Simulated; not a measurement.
NiBOs: input and output

The input, for the program (plane waves, PAW):

```yaml
crystal:
  lattice:
    - [3.183602, -0.053717, -0.00524]
    - [1.702343, -6.702928, -0.068664]
    - [0.004994, -0.030591, -3.134305]
  atoms:
    - { symbol: Ni, position: [0.291943, 0.417895, 0.730383], spin: 2, spin_axis: [0.99986, -0.01687, -0.00165] }
    - { symbol: Ni, position: [0.660985, 0.57956, 0.286707], spin: 2, spin_axis: [0.99986, -0.01687, -0.00165] }
    - { symbol: B, position: [0.46681, 0.062991, 0.743957] }
    - { symbol: B, position: [0.493972, 0.925747, 0.248506] }
    - { symbol: Os, position: [0.090826, 0.790448, 0.79155], spin: 2, spin_axis: [0.99986, -0.01687, -0.00165] }
    - { symbol: Os, position: [0.931403, 0.185219, 0.282133], spin: 2, spin_axis: [0.99986, -0.01687, -0.00165] }
kpoints:
  mp_grid: { grid: [6, 3, 6], shift: [0.0, 0.5, 0.0] }
magnetization:
  noncollinear: true
  spin_orbit: true
scf:
  occupations: { method: fermi_dirac }
  lower_state_search: "off"
  max_iter: 200
hamiltonian:
  pseudopotentials: { kind: paw_fr }
  xc: r2scan
basis:
  ecutwfc: 500
  fft_grid_basis: typed
output:
  forces: true
  stress: true
  eigenvalues: true
  bader: true
  populations: true
  elf: true
  write_potential: true
  volumetric_format: npy
  dos:
    e_range: [-12, 8]
    de: 0.05
    projected: { site_lists: { B: [B], Ni: [Ni], Os: [Os] } }
    method: { smearing: { sigma: 0.1, scheme: gaussian } }
checkpoint:
  read: saved_state
```

The run starts from an earlier solution of this cell. Magnetic state (reached from a saved solution, and it need not be the lowest): Ni1 along (1.00, -0.01, 0.00), Ni2 along (1.00, -0.01, 0.00), Os5 along (1.00, -0.02, 0.00), Os6 along (1.00, -0.03, 0.00).

Excerpt of what it printed:

```
SCF iter   1: F=-34744.7474 eV  Δρ=1.28e-2  dr2=1.02e-2  dr2_τ=1.10e-3  dr2_m=4.26e-3  |M|=1.77e0 ∫|m|=2.07e0 μB
SCF iter   2: F=-34744.7542 eV  Δρ=9.33e-3  dr2=4.31e-3  dr2_τ=1.50e-3  dr2_m=1.98e-4  |M|=1.77e0 ∫|m|=2.07e0 μB  κ⁻¹=1.0e0(r=1)
SCF iter   3: F=-34744.7540 eV  Δρ=6.83e-3  dr2=4.17e-3  dr2_τ=8.72e-4  dr2_m=1.08e-4  |M|=1.76e0 ∫|m|=2.06e0 μB  κ⁻¹=7.0e-2(r=2)
SCF iter   4: F=-34744.7568 eV  Δρ=9.22e-4  dr2=4.63e-4  dr2_τ=1.75e-5  dr2_m=4.06e-5  |M|=1.76e0 ∫|m|=2.07e0 μB  κ⁻¹=1.8e-2(r=3)
SCF iter   5: F=-34744.7571 eV  Δρ=6.08e-4  dr2=2.08e-4  dr2_τ=1.83e-6  dr2_m=2.12e-5  |M|=1.76e0 ∫|m|=2.07e0 μB  κ⁻¹=4.5e-3(r=4)
SCF iter   6: F=-34744.7572 eV  Δρ=3.86e-4  dr2=6.10e-5  dr2_τ=7.78e-7  dr2_m=6.45e-6  |M|=1.77e0 ∫|m|=2.07e0 μB  κ⁻¹=7.8e-4(r=5)
SCF iter   7: F=-34744.7572 eV  Δρ=1.17e-4  dr2=1.24e-5  dr2_τ=3.97e-7  dr2_m=9.48e-7  |M|=1.76e0 ∫|m|=2.07e0 μB
SCF iter   8: F=-34744.7572 eV  Δρ=1.10e-4  dr2=7.26e-6  dr2_τ=9.15e-8  dr2_m=6.92e-7  |M|=1.77e0 ∫|m|=2.07e0 μB  κ⁻¹=1.0e0(r=1)
SCF iter   9: F=-34744.7572 eV  Δρ=8.52e-5  dr2=6.55e-6  dr2_τ=4.46e-8  dr2_m=3.53e-7  |M|=1.77e0 ∫|m|=2.07e0 μB  κ⁻¹=7.1e-2(r=2)
SCF iter  10: F=-34744.7572 eV  Δρ=4.69e-5  dr2=2.90e-6  dr2_τ=1.25e-8  dr2_m=8.61e-8  |M|=1.77e0 ∫|m|=2.07e0 μB  κ⁻¹=5.4e-2(r=3)
SCF iter  11: F=-34744.7572 eV  Δρ=2.68e-5  dr2=5.37e-7  dr2_τ=4.02e-9  dr2_m=2.83e-8  |M|=1.77e0 ∫|m|=2.07e0 μB  κ⁻¹=1.2e-2(r=4)
SCF iter  12: F=-34744.7572 eV  Δρ=2.11e-5  dr2=3.24e-7  dr2_τ=3.17e-9  dr2_m=9.26e-9  |M|=1.77e0 ∫|m|=2.07e0 μB  κ⁻¹=4.7e-3(r=5)
SCF iter  13: F=-34744.7572 eV  Δρ=9.75e-6  dr2=2.28e-8  dr2_τ=8.23e-10  dr2_m=9.90e-9  |M|=1.77e0 ∫|m|=2.07e0 μB  κ⁻¹=5.5e-4(r=6)
SCF iter  14: F=-34744.7572 eV  Δρ=7.58e-6  dr2=2.47e-8  dr2_τ=3.15e-10  dr2_m=9.45e-9  |M|=1.77e0 ∫|m|=2.07e0 μB  κ⁻¹=8.8e-5(r=7)
SCF iter  15: F=-34744.7572 eV  Δρ=6.72e-6  dr2=3.73e-8  dr2_τ=1.43e-10  dr2_m=6.93e-9  |M|=1.77e0 ∫|m|=2.08e0 μB  κ⁻¹=1.2e-5(r=8)
SCF iter  16: F=-34744.7572 eV  Δρ=5.01e-6  dr2=1.50e-8  dr2_τ=8.57e-11  dr2_m=3.88e-9  |M|=1.77e0 ∫|m|=2.08e0 μB
Magnetization: |M| = 1.7691 μB,  M = (+1.7687, -0.0332, -0.0010) μB
Absolute magnetization: 2.0767 μB (∫|m|, with the PAW one-centre terms)
  site 0: m = (+0.5617, -0.0086, +0.0001) μB, |m| = 0.5617 μB  (R = 0.94 Å)
  site 1: m = (+0.5820, -0.0074, -0.0010) μB, |m| = 0.5820 μB  (R = 0.94 Å)
  site 2: m = (-0.0126, +0.0001, -0.0001) μB, |m| = 0.0126 μB  (R = 0.75 Å)
  site 3: m = (-0.0115, +0.0004, +0.0001) μB, |m| = 0.0115 μB  (R = 0.75 Å)
  site 4: m = (+0.3213, -0.0062, -0.0008) μB, |m| = 0.3213 μB  (R = 0.95 Å)
  site 5: m = (+0.2899, -0.0087, +0.0005) μB, |m| = 0.2901 μB  (R = 0.90 Å)
Free energy (F): -34744.7572 eV
Harris-Foulkes:  -34744.7572 eV  (|F-HF|=1.56e-8)
Internal energy: -34744.5853 eV  (E = F + TS)
E sigma→0 (E₀):  -34744.6713 eV
Entropy (-TS):   -0.1719 eV (-28.650 meV/atom)
Fermi energy:    19.0472 eV
--- Per-component energies (eV) ---
  E_band       = -900.1150
  E_kinetic    = 1783.3083
  E_local      = -10773.5434  (includes V_loc(G=0)·N_el)
  E_nonlocal   = 1284.4224
  E_hartree    = 4622.9828
  E_xc         = -722.5635
  E_vxc        = -940.0648  (∫ρ·V_xc dr)
  E_paw        = -21464.0539  (= ΣΔE_a)
  E_vpaw       = -1558.1748  (= ΣTr[D̂ρ^β])
  E_aug_tail   = 0.0002  (compensation charges beyond the density's cutoff)
  E_vtau       = 57.9599  (kinetic-family band-sum trace: ∫τ·v_τ [+ j·A + Jᵃ·Aᵃ] dr)
  E_ewald      = -9473.6962
  E_core_change = -1.4420  (= ΣΔE_core)
  E_smearing   = -0.1719  (= −TS)
--- Forces (eV/Å), atoms counted from 1 ---
  atom   1  Ni    -0.5045     0.8237    -0.9570
  atom   2  Ni     0.8224    -0.1144     0.7576
  atom   3  B      0.0829    -0.6067    -0.3341
  atom   4  B      0.5403     1.1970    -0.1926
  atom   5  Os    -0.7220    -2.1618     0.4206
  atom   6  Os    -0.2192     0.8623     0.3055
--- Stress (GPa, compression-positive) ---
      -20.6498      -0.3456       0.2995
       -0.3448     -17.3175      -2.3592
        0.2982      -2.3591     -20.4996
  P = ⅓ Tr σ = -19.4890 GPa (-194.890 kbar)
--- Bader charges: 6 sites ---
  site symbol  charge [e]  shift [e]  m_x [muB]  m_y [muB]  m_z [muB]
     0     Ni      0.1393     0.0029     0.5327    -0.0083     0.0001
     1     Ni      0.1285     0.0036     0.5492    -0.0070    -0.0010
     2      B     -0.1732     0.0015    -0.0208     0.0002    -0.0001
     3      B     -0.1980     0.0016    -0.0198     0.0006     0.0002
     4     Os      0.0732     0.0028     0.3714    -0.0073    -0.0009
     5     Os      0.0301     0.0005     0.3562    -0.0113     0.0007
```

Total energies depend on the potentials used, so only differences within one code and one set of settings carry meaning.

Origin: a cell with some sites substituted, so it need not be a known compound. Caveats: the k mesh is coarse if the cell is a metal; atoms or cell far from equilibrium.

The run behind this (6 atoms in its input) took 11 min on 2 threads (processor not recorded). The program was a development build.
